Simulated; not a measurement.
# Mg started on a K site next to an O vacancy in cubic perovskite KTaO3, 39 atoms, charge −1

All numbers come from an electronic-structure code (PAW, plane waves, no spin–orbit coupling) at the single k point (¼, ¼, ¼) without its symmetry partners. The atoms were relaxed with PBEsol in a fixed cell; other functionals are single points on those atoms unless said otherwise. The valence top and gap of the host come from its small cell on a dense mesh, with the band extrema sought between the mesh points, lined up by the mean potential, PBEsol gap 2.13 eV, r²SCAN gap 2.63 eV. The charge correction uses an assumed dielectric constant of 200.

Cell: a = 7.971 Å, b = 7.971 Å, c = 7.971 Å, α = 90.00°, β = 90.00°, γ = 90.00°.

Nearest atoms after relaxation, from the placed atom (for vacancies from the middle of the vacant sites): O at 2.06 Å, O at 2.10 Å, O at 2.14 Å, Ta at 2.94 Å, O at 2.97 Å, Ta at 2.97 Å, O at 3.03 Å, Ta at 3.04 Å.

Chemical potentials μ are those of reference phases of the elements at zero temperature by the same functional (the usual solids, diamond for C, grey Sn, and the molecules H2, N2, O2, F2, Cl2, Br2 and S8).

| functional | E(defect) − E(host) − Σ nμ + q·E_VBM (eV) | monopole (eV) | alignment (eV) | formation energy at E_F = VBM (eV) | moment (μB) | wall time, shared host |
| --- | --- | --- | --- | --- | --- | --- |
| PBEsol | 10.54 | 0.01 | 0.23 | 10.78 | 0 (no spin) | 47 s on NVIDIA H100 (relaxation) |

Question: Estimate the formation energy and moment that r²SCAN gives on these atoms.

Answer: 11.85 eV at E_F = VBM (11.60 eV before the monopole term 0.01 eV and the alignment 0.24 eV), moment 0 (no spin).

Question: How does the monopole term follow by hand for this cubic cell?

Answer: q²·α·e²/(4πε₀)/(2εL) with the Madelung constant α = 2.837 and e²/4πε₀ = 14.40 eV·Å: 1 × 2.837 × 14.40 / (2 × 200 × 7.971) = 0.01 eV.

r²SCAN one-electron levels near the gap (the ten most localised at most), from the host's valence top, not corrected for the charge's images:

| level (eV) | spin | filling | atoms sharing it | element of the atom with most weight |
| --- | --- | --- | --- | --- |
| -0.30 | both | 2.00 | 13.5 | spread |
| -0.18 | both | 2.00 | 9.4 | O |
| 2.37 | both | 2.00 | 7.6 | Ta |

The charge may sit partly in a band of the host, at the cell's one k point and not at the band edge; then the formation energy is too high and the charge correction doesn't apply as it stands.

The runs had no spin polarisation though PBEsol leaves holes or close levels at the Fermi level; a state of higher spin may be lower.

All elements are taken at their own reference at once; growth conditions shift these energies, within the limits that competing phases set.

The ideal cubic host may itself distort, and that gain is in these energies.

One k point and a cell of this size can leave errors of several tenths of an eV in such numbers.
